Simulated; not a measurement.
# TiBr2: levels along high-symmetry lines

```
Ti Br
1.0
     6.49447    0.00000    0.00000
     0.00000    6.49447    0.00000
     0.00000    0.00000    3.47699
Ti Br
2 4
Direct
  0.00000 0.00000 0.00000
  0.50000 0.50000 0.50000
  0.28704 0.28704 0.00000
  0.71296 0.71296 0.00000
  0.78704 0.21296 0.50000
  0.21296 0.78704 0.50000
```

Atom numbers follow the list: Ti1, Ti2, Br3, Br4, Br5, Br6.

The cell was built from the rutile type and relaxed in the same program, and has space group P4_2/mnm; it needn't be a known or the stable phase.

Theory: DFT, PBE, all-electron LAPW, scalar-relativistic.

Sampling and basis: a Γ-centred 5×5×8 k mesh, Fermi–Dirac smearing of 0.03 eV, basis error target 0.5 meV/atom, no spin polarisation.

Points in fractions of the reciprocal vectors of this cell: Γ (0, 0, 0), X (0, 0.5, 0), M (0.5, 0.5, 0), Z (0, 0, 0.5), R (0, 0.5, 0.5), A (0.5, 0.5, 0.5). The path joins them by straight lines in the order Γ–X–M–Γ–Z–R–A–Z–X; legs that retrace an earlier one aren't tabulated. Energies are in eV from the Fermi level.

(1) Metal or insulator at this level of theory?

(2) Tabulate bands 60 to 65, counted from the lowest band of the run, along the path.

Results:

(1) No gap opens: metallic or semimetallic.

(2) 
| k (1/Å) | point | band 60 | band 61 | band 62 | band 63 | band 64 | band 65 |
| --- | --- | --- | --- | --- | --- | --- | --- |
| 0.00 | Γ | -2.78 | -0.95 | -0.90 | -0.17 | 0.30 | 0.30 |
| 0.07 |  | -2.79 | -0.93 | -0.88 | -0.14 | 0.31 | 0.31 |
| 0.14 |  | -2.84 | -0.89 | -0.83 | -0.07 | 0.34 | 0.36 |
| 0.21 |  | -2.91 | -0.83 | -0.77 | 0.02 | 0.38 | 0.43 |
| 0.28 |  | -3.00 | -0.77 | -0.72 | 0.13 | 0.44 | 0.50 |
| 0.35 |  | -3.10 | -0.71 | -0.67 | 0.25 | 0.50 | 0.56 |
| 0.41 |  | -3.21 | -0.67 | -0.65 | 0.38 | 0.56 | 0.60 |
| 0.48 | X | -3.32 | -0.65 | -0.65 | 0.51 | 0.51 | 0.60 |
| 0.55 |  | -3.32 | -0.66 | -0.66 | 0.52 | 0.52 | 0.58 |
| 0.62 |  | -3.31 | -0.69 | -0.69 | 0.53 | 0.53 | 0.57 |
| 0.69 |  | -3.31 | -0.75 | -0.75 | 0.47 | 0.47 | 0.63 |
| 0.76 |  | -3.30 | -0.81 | -0.81 | 0.41 | 0.41 | 0.69 |
| 0.83 |  | -3.29 | -0.86 | -0.86 | 0.36 | 0.36 | 0.74 |
| 0.90 |  | -3.29 | -0.90 | -0.90 | 0.32 | 0.32 | 0.78 |
| 0.97 | M | -3.28 | -0.92 | -0.92 | 0.31 | 0.31 | 0.79 |
| 1.07 |  | -3.26 | -0.92 | -0.86 | 0.31 | 0.36 | 0.74 |
| 1.16 |  | -3.20 | -0.92 | -0.75 | 0.31 | 0.47 | 0.61 |
| 1.26 |  | -3.11 | -0.92 | -0.66 | 0.31 | 0.42 | 0.59 |
| 1.36 |  | -3.00 | -0.92 | -0.66 | 0.21 | 0.30 | 0.59 |
| 1.46 |  | -2.89 | -0.92 | -0.74 | 0.02 | 0.30 | 0.47 |
| 1.55 |  | -2.81 | -0.93 | -0.85 | -0.12 | 0.30 | 0.35 |
| 1.65 | Γ | -2.78 | -0.95 | -0.90 | -0.17 | 0.30 | 0.30 |
| 1.78 |  | -2.91 | -0.82 | -0.81 | -0.18 | 0.28 | 0.28 |
| 1.91 |  | -2.96 | -0.60 | -0.52 | -0.21 | 0.24 | 0.24 |
| 2.04 |  | -3.06 | -0.30 | -0.24 | -0.21 | 0.23 | 0.23 |
| 2.17 |  | -3.25 | -0.22 | 0.07 | 0.11 | 0.24 | 0.24 |
| 2.30 |  | -3.55 | -0.13 | 0.25 | 0.25 | 0.41 | 0.45 |
| 2.43 |  | -3.93 | 0.03 | 0.26 | 0.26 | 0.45 | 0.67 |
| 2.56 | Z | -4.16 | 0.23 | 0.23 | 0.26 | 0.26 | 0.83 |
| 2.62 |  | -4.15 | 0.13 | 0.13 | 0.33 | 0.33 | 0.84 |
| 2.69 |  | -4.13 | -0.01 | -0.01 | 0.40 | 0.40 | 0.86 |
| 2.76 |  | -4.08 | -0.15 | -0.15 | 0.44 | 0.44 | 0.88 |
| 2.83 |  | -4.00 | -0.30 | -0.30 | 0.48 | 0.48 | 0.87 |
| 2.90 |  | -3.91 | -0.42 | -0.42 | 0.51 | 0.51 | 0.85 |
| 2.97 |  | -3.84 | -0.51 | -0.51 | 0.53 | 0.53 | 0.83 |
| 3.04 | R | -3.81 | -0.54 | -0.54 | 0.54 | 0.54 | 0.82 |
| 3.11 |  | -3.81 | -0.53 | -0.53 | 0.52 | 0.52 | 0.83 |
| 3.18 |  | -3.79 | -0.49 | -0.49 | 0.48 | 0.48 | 0.87 |
| 3.25 |  | -3.75 | -0.44 | -0.44 | 0.40 | 0.40 | 0.94 |
| 3.32 |  | -3.71 | -0.37 | -0.37 | 0.31 | 0.31 | 1.02 |
| 3.38 |  | -3.67 | -0.28 | -0.28 | 0.20 | 0.20 | 1.08 |
| 3.45 |  | -3.64 | -0.19 | -0.19 | 0.10 | 0.10 | 1.12 |
| 3.52 | A | -3.63 | -0.13 | -0.13 | 0.04 | 0.04 | 1.13 |
| 3.62 |  | -3.64 | -0.27 | -0.15 | 0.05 | 0.20 | 1.08 |
| 3.72 |  | -3.69 | -0.39 | -0.17 | 0.07 | 0.41 | 0.95 |
| 3.82 |  | -3.79 | -0.41 | -0.15 | 0.11 | 0.56 | 0.82 |
| 3.91 |  | -3.93 | -0.33 | -0.07 | 0.15 | 0.61 | 0.76 |
| 4.01 |  | -4.06 | -0.17 | 0.06 | 0.19 | 0.56 | 0.77 |
| 4.11 |  | -4.14 | 0.03 | 0.19 | 0.22 | 0.43 | 0.81 |
| 4.21 | Z | -4.16 | 0.23 | 0.23 | 0.26 | 0.26 | 0.83 |
| 4.35 |  | -3.91 | -0.02 | 0.20 | 0.28 | 0.47 | 0.68 |
| 4.50 |  | -3.53 | -0.22 | 0.15 | 0.29 | 0.47 | 0.50 |
| 4.65 |  | -3.29 | -0.28 | 0.12 | 0.18 | 0.24 | 0.35 |
| 4.79 |  | -3.22 | -0.23 | -0.04 | 0.03 | 0.20 | 0.38 |
| 4.94 |  | -3.25 | -0.36 | -0.31 | 0.19 | 0.34 | 0.48 |
| 5.09 |  | -3.30 | -0.55 | -0.54 | 0.37 | 0.50 | 0.58 |
| 5.23 | X | -3.32 | -0.65 | -0.65 | 0.51 | 0.51 | 0.60 |

Time and hardware: the run behind this (6 atoms in its input) took 2 min of wall time on 2 threads of Arm Neoverse V1, with a peak memory of 0.81 GiB. Launch command: `dft run input.yaml --threads 2 --pin off --max-ram 5120MiB --backend cpu --events-out ev --progress --plain --runs-dir out`. The host was shared with other jobs. The program was a development build.
